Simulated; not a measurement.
# Trial structure types under relaxation

Theory: DFT r2SCAN, scalar-relativistic, plane waves, PAW. Settings: cutoff 500 eV, Γ-centred meshes no coarser than 0.19 Å⁻¹ for metals and 0.3 Å⁻¹ for insulators (2π included), Gaussian smearing.

Each formula is placed on the named type at a guessed volume, then cell and atoms relax at zero pressure without lowering the symmetry. Keeping the type says nothing about stability against other structures or lower symmetry. Neighbours of unlike kind (in an element, all neighbours) are counted within 25 % of the shortest distance of their pair. The atoms listed around a site end at a clear gap in distance instead, so their number can differ.

No dispersion correction is applied, so the spacing between layers, chains or molecules is poorly fixed, and with it the volume and density. Spin–orbit coupling is left out.

(1) Does AgWCl3 keep the tetragonal perovskite type (P4mm, No. 99), with W for Ba, Ag for Ti, Cl for O?

(2) Does Mg keep the grey arsenic (A7) type (R-3m, No. 166)?

(3) HgSb2 on the 2H molybdenite type (P6_3/mmc, No. 194), with Hg for Mo, Sb for S: does the type hold?

(4) K3Br on the Na3As type (P6_3/mmc, No. 194), with Br for As, K for Na: does the type hold?

## Answers

(1) No. It keeps the space group, but the neighbours change from Ag 8 W; Ag 6 Cl; W 8 Ag; W 12 Cl; Cl 2 Ag; Cl 4 W to Ag 4 W; Ag 1 Cl; W 4 Ag; W 4 Cl; Cl 0.3 Ag; Cl 1.3 W, with a = 4.593 Å, c = 6.868 Å. Around Ag lie 1 Cl at 2.34 Å; W has 4 Cl at 2.30 Å; around Cl on Wyckoff site b (1 atom of the primitive cell) lie 1 Ag at 2.34 Å.

(2) No, it turns into the fcc structure, Fm-3m (No. 225), a = 4.497 Å. Mg has 12 Mg at 3.18 Å.

(3) No. It keeps the space group, but the neighbours change from Hg 6 Sb; Sb 3 Hg to Hg 8 Sb; Sb 4 Hg, with a = 4.104 Å, c = 14.756 Å. Hg has 6 Sb at 3.73 Å, 6 Hg at 4.10 Å and 2 Sb at 4.50 Å; Sb is coordinated by 3 Sb at 2.87 Å.

(4) Only loosely: it keeps the symmetry, but the neighbours change from K 3.7 Br; Br 11 K to K 1.7 Br; Br 5 K. It has a = 6.586 Å, c = 11.759 Å. K on Wyckoff site b (2 atoms of the primitive cell) has 3 Br at 3.80 Å; K on Wyckoff site f (4 atoms of the primitive cell) has 1 Br at 3.21 Å and 3 K at 3.84 Å; around Br lie 2 K at 3.21 Å and 3 K at 3.80 Å.

Time and hardware: 4 timed runs behind this (r2SCAN cell relaxation) needed 1.8 to 12 min of wall time each, on one thread of Arm Neoverse V1 or Arm Neoverse V2 (where recorded). Launch command of the longest: `dft run input.yaml --threads 1 --pin off --max-ram 2560MiB --backend cpu --events-out ev --progress --plain --runs-dir out`. Some hosts were shared, so the times are rough. The program was a development build.
